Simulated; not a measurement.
Theory: DFT PBE, scalar-relativistic, plane waves, PAW. All cells share a 420 eV cutoff and Γ-centred k meshes spaced about 0.3 Å⁻¹ or finer (0.25 for metals, 2π included). No spin polarisation.

This relaxed Y2CdO4 cell comes from a structure search over trial cells.

```
Y Cd O
1.0
     3.67486    0.00000    0.00000
    -1.83743    3.18253    0.00000
     0.00000    0.00000    9.59272
Y Cd O
2 1 4
Direct
  0.66667 0.33333 0.37701
  0.33333 0.66667 0.02632
  0.00000 0.00000 0.71203
  0.33333 0.66667 0.78659
  0.33333 0.66667 0.26477
  0.00000 0.00000 0.47928
  0.00000 0.00000 0.02200
```

**Question.** Is it a true minimum?

**Answer.** As far as tested, yes. The phonons on a 2×2×1 q mesh of the computed 7-atom cell show no imaginary mode. After random moves of the atoms it relaxes back. The optical modes at Γ run from 56 to 545 cm⁻¹ without the long-range field that lifts LO modes in polar insulators, and the highest mode on the mesh lies at 624 cm⁻¹. Y on its first site has 6 O at 2.34–2.38 Å; Y on its second site has 3 O at 2.12 Å and 2 O at 2.29–2.30 Å; Cd is surrounded by 4 O at 2.23–2.24 Å; around O on its first site lie 3 Cd at 2.24 Å and 1 Y at 2.30 Å; 3 more sites not described.

Wall time of the runs, where recorded: PBE cell relaxation (7 atoms), 6.3 min on one thread; PBE phonon run, 42 min on 3 threads. They ran on Intel Xeon at 2.5 GHz (Skylake/Cascade Lake). The times give a sense of scale, and aren't a controlled comparison. The hosts were shared, and the program was a development build.
